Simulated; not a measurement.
Method: DFT PBE, scalar-relativistic, plane waves, PAW. Several structures of Tl₂Te₂S were relaxed, and the powder pattern of one of them was computed from 10° to 70° in 2θ (λ = 1.5406 Å; lines under 1 % are left out).

Cu Kα1 powder pattern (kinematic, no thermal factors).
2θ (°) (relative intensity): 12.18 (47), 15.78 (54), 18.01 (12), 19.60 (9), 21.00 (6), 21.59 (68), 21.79 (49), 22.01 (2), 24.51 (19), 25.11 (78), 26.54 (68), 27.43 (7), 28.17 (93), 28.35 (100), 28.43 (61), 31.11 (6), 31.70 (76), 31.81 (4), 31.87 (16), 31.89 (13), 33.19 (4), 34.53 (27), 34.95 (20), 36.46 (44), 36.49 (11), 36.85 (12), 37.13 (26), 37.14 (13), 37.52 (9), 37.55 (40), 38.14 (2), 38.21 (6), 38.60 (9), 38.93 (7), 39.31 (30), 39.81 (6), 40.13 (3), 41.78 (12), 41.97 (4), 42.98 (14), 43.45 (17), 43.99 (1), 44.15 (7), 44.37 (5), 44.41 (5), 44.42 (4), 44.46 (24), 44.88 (22), 45.80 (6), 46.27 (10), 46.58 (8), 46.77 (2), 47.21 (2), 47.44 (5), 47.63 (18), 47.75 (3), 47.79 (15), 47.84 (10), 47.91 (10), 48.11 (10), 48.64 (4), 48.91 (16), 49.56 (5), 49.71 (3), 49.80 (12), 50.24 (11), 50.29 (1), 50.37 (7), 50.37 (4), 50.54 (3), 51.05 (17), 51.52 (3), 52.31 (6), 52.60 (13), 52.78 (3), 52.80 (2), 53.20 (8), 54.60 (5), 55.55 (6), 55.87 (13), 56.02 (2), 56.62 (8), 57.69 (4), 57.82 (2), 57.89 (3), 58.24 (5), 58.35 (2), 58.66 (11), 58.81 (10), 58.84 (5), 59.35 (10), 59.37 (3), 59.40 (11), 59.77 (6), 59.78 (11), 59.91 (7), 60.13 (5), 60.50 (7), 60.64 (4), 60.94 (5), 61.09 (2), 61.22 (3), 61.24 (5), 62.20 (5), 62.20 (8), 62.24 (3), 62.33 (3), 62.76 (3), 62.87 (9), 62.91 (4), 62.92 (1), 63.12 (4), 63.31 (2), 63.41 (5), 64.09 (3), 64.23 (1), 64.33 (3), 64.53 (4), 64.86 (4), 65.25 (4), 65.56 (3), 65.83 (3), 66.07 (4), 66.09 (2), 66.23 (4), 66.29 (8), 66.47 (4), 66.54 (1), 66.56 (3), 66.58 (2), 66.61 (3), 66.64 (5), 66.91 (3), 67.02 (10), 67.62 (7), 67.83 (2), 68.14 (4), 68.36 (2), 68.69 (5), 68.77 (2), 69.38 (2), 69.39 (1), 69.59 (4), 69.67 (1), 69.78 (3), 69.86 (1), 69.93 (3)

Problem. Which structure gives it?
A.

```
Tl Te S
1.0
     4.76650   -2.92359    0.00000
     4.76650    2.92359    0.00000
    -2.79672    0.00000    7.37156
Tl Te S
2 2 1
Direct
  0.84303 0.84303 0.95237
  0.65246 0.65246 0.39305
  0.48840 0.48840 0.74396
  0.04926 0.04926 0.67993
  0.99108 0.99108 0.35469
```

B.

```
Tl Te S
1.0
     4.82341    0.00000    0.00000
     1.74564    5.71778    0.00000
     1.93802    1.42152    7.25846
Tl Te S
2 2 1
Cartesian
  5.6046 2.1397 6.9256
  5.9420 2.8456 2.8726
  3.4373 3.8872 5.3344
  4.8594 6.3222 4.9357
  3.7659 0.5432 2.6071
```

C.

```
Tl Te S
1.0
     4.72901    0.00000    0.00000
    -2.36450    4.09544    0.00000
     0.00000    0.00000   18.50577
Tl Te S
4 4 2
Direct
  0.00000 0.00000 0.66259
  0.00000 0.00000 0.33741
  0.00000 0.00000 0.16259
  0.00000 0.00000 0.83741
  0.66667 0.33333 0.02596
  0.33333 0.66667 0.97404
  0.33333 0.66667 0.52596
  0.66667 0.33333 0.47404
  0.66667 0.33333 0.75000
  0.33333 0.66667 0.25000
```

Solution. B. Its strongest line, at 2θ = 28.35°, has d = λ/(2 sin θ) = 3.145 Å and is the (1 0 2) reflection of the conventional P1 cell with a = 4.823 Å, b = 5.978 Å, c = 7.646 Å, α = 75.4°, β = 75.3°, γ = 73.0°. The others have their strongest lines at 27.3° (A); 23.7° (C).

The cells needn't be stable.
